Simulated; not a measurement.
**Formation energy of CaSe**

```
Ca Se
1.0
     0.00000    2.96738    2.96738
     2.96738    0.00000    2.96738
     2.96738    2.96738    0.00000
Ca Se
1 1
Direct
  0.00000 0.00000 0.00000
  0.50000 0.50000 0.50000
```

The cell comes from a relaxation on PAW files under the same functional, begun from a database entry that needn't be the ground state.

All numbers are r²SCAN results (scalar-relativistic) from the program, with a Γ-centred 9×9×9 k mesh, Fermi–Dirac smearing of 0.02 eV, no spin polarisation. Methods: LAPW: all electrons, basis error target 0.5 meV/atom; PAW: frozen-core files, cutoff 500 eV.

The elements are taken as Ca fcc, Se trigonal Se, each relaxed on PAW files under the same functional and computed by the same method as the compound; zero-point and thermal terms are left out. The functional lacks long-range dispersion, which matters for the layered or molecular reference states.

The PAW files were made under PBE.

Q: Give the formation energy by each method, with the residual pressure at this cell and the LAPW gap.

A: 

```csv
method,ΔE(formation) (eV/atom),P at this cell (GPa),gap (eV)
LAPW,-2.323,-0.01,2.52
PAW,-2.324,0.00,–
```

Q: Give the LAPW value for one formula unit in kJ/mol.

A: -2.323 eV/atom × 2 atoms × 96.485 kJ/(mol·eV) = -448.3 kJ/mol, at zero temperature and without zero-point motion.

Cost: of two timed runs behind this (inputs of 2 atoms), the shorter needed 5.9 s of wall time and the longer 11 s, on one thread of Arm Neoverse V2. Launch command: `dft run input.yaml --threads 1 --pin off --max-ram 2048MiB --backend cpu --events-out ev --progress --plain --runs-dir out`. The hosts were shared with other jobs. The program was a development build.
